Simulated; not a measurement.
# 5 guesses for Te₄W and where they end

These are results of DFT PBE, scalar-relativistic, plane waves, PAW, not measurements. All cells share a 420 eV cutoff and Γ-centred k meshes spaced about 0.3 Å⁻¹ or finer (0.25 for metals, 2π included). No spin polarisation in the final relaxations.

Each guess was relaxed in cell and atoms at zero pressure, within the symmetry of its start. All energies are static (0 K, no zero-point motion). Coordination counts Te atoms around W (those within 1.25 times the shortest such distance or 1.15 times the sum of covalent radii).

```tsv
guess	made from	start group	V start (Å³/atom)	end group	V end (Å³/atom)	coordination at the end	gap on mesh (eV)	E over the lowest end (meV/atom)
1	a cell proposed by chemical analogy	Ccce	29.6	Ccce	32.0	W 8	0	9
2	random cell	Immm	38.3	Immm	30.0	W 6	0	122
3	OsCl4 type	Cmmm	30.2	?	?	?	?	?
4	a cell proposed by chemical analogy	P2_1/m	29.7	P2_1/m	34.2	W 6	0	8
5	a cell proposed by chemical analogy	P4/mcc	29.6	P4/mcc	30.6	W 8	0	0
```

Guess 3 as it starts:

```cif
data_structure
_symmetry_space_group_name_H-M 'P 1'
_symmetry_Int_Tables_number 1
_cell_length_a 6.2815
_cell_length_b 6.2815
_cell_length_c 3.8281
_cell_angle_alpha 90.000
_cell_angle_beta 90.000
_cell_angle_gamma 93.540
_cell_volume 150.76
loop_
_atom_site_label
_atom_site_type_symbol
_atom_site_fract_x
_atom_site_fract_y
_atom_site_fract_z
_atom_site_occupancy
Te1 Te 0.27967 0.27967 0.00000 1
Te2 Te 0.18155 0.81845 0.50000 1
Te3 Te 0.81845 0.18155 0.50000 1
Te4 Te 0.72033 0.72033 0.00000 1
W1 W 0.00000 0.00000 0.00000 1
```

**Question.** Fill in the missing row: what does this guess relax into, and where does it rank?

**Answer.** It ends in space group Cmmm (No. 65), with a = 9.243 Å, b = 9.464 Å, c = 3.411 Å, 29.8 Å³/atom and no gap. It lies 141 meV/atom over the lowest end, above guess 2 and so the highest of the set. Counting Te atoms around W, this end has W 6 and the lowest (guess 5) has W 8.

Space group Cmmm (No. 65). a = 9.243 Å, b = 9.464 Å, c = 3.411 Å, α = 90.00°, β = 90.00°, γ = 90.00°
```json
{"atom": "Te", "site": "4i", "symmetry": "m2m", "x": "0.5000", "y": "0.7844", "z": "0.0000"}
{"atom": "Te", "site": "4h", "symmetry": "2mm", "x": "0.2285", "y": "0.0000", "z": "0.5000"}
{"atom": "W", "site": "2a", "symmetry": "mmm", "x": "0.0000", "y": "0.0000", "z": "0.0000"}
```

Energies over the elements count from the elements' standard structures at the same level, with no fitted energy shifts.

**Question.** Is the lowest end bound against the elements?

**Answer.** No: its formation energy is +0.08 eV/atom. It can't be a ground state, since the elements alone are lower.

For metals, differences of a few meV/atom aren't resolved. Weakly bound directions are ill-defined at this level, which has no dispersion term (P2_1/m, Ccce, Cmmm), and this can change margins and order among such cells. These runs have no spin–orbit coupling, which can matter for Te and W. The zero gap of Ccce may come from the functional, which often closes small gaps, or the cell may be a true semimetal. The reference form of Te is held partly by dispersion forces, which this level lacks. The P4/mcc cell has imaginary phonons, to 182i cm⁻¹ on its k mesh, which in a cell without a gap can be an artefact. Without a clear test, and held by symmetry: P2_1/m, Ccce, Immm and Cmmm. A lower structure may well exist outside this small set. Some types were kept out of the candidates beforehand, so the set may lack a known form.

Time and hardware: 10 of the runs behind this (PBE cell relaxation; inputs of 5 to 10 atoms) needed 51 s to 25 min of wall time each (median 3.2 min), on one thread of Intel Xeon at 2.7 GHz. Launch command: `dft run input.yaml --threads 1 --pin off --max-ram 2560MiB --backend cpu --events-out ev --progress --plain --runs-dir out`. The hosts were shared, and the program was a development build.
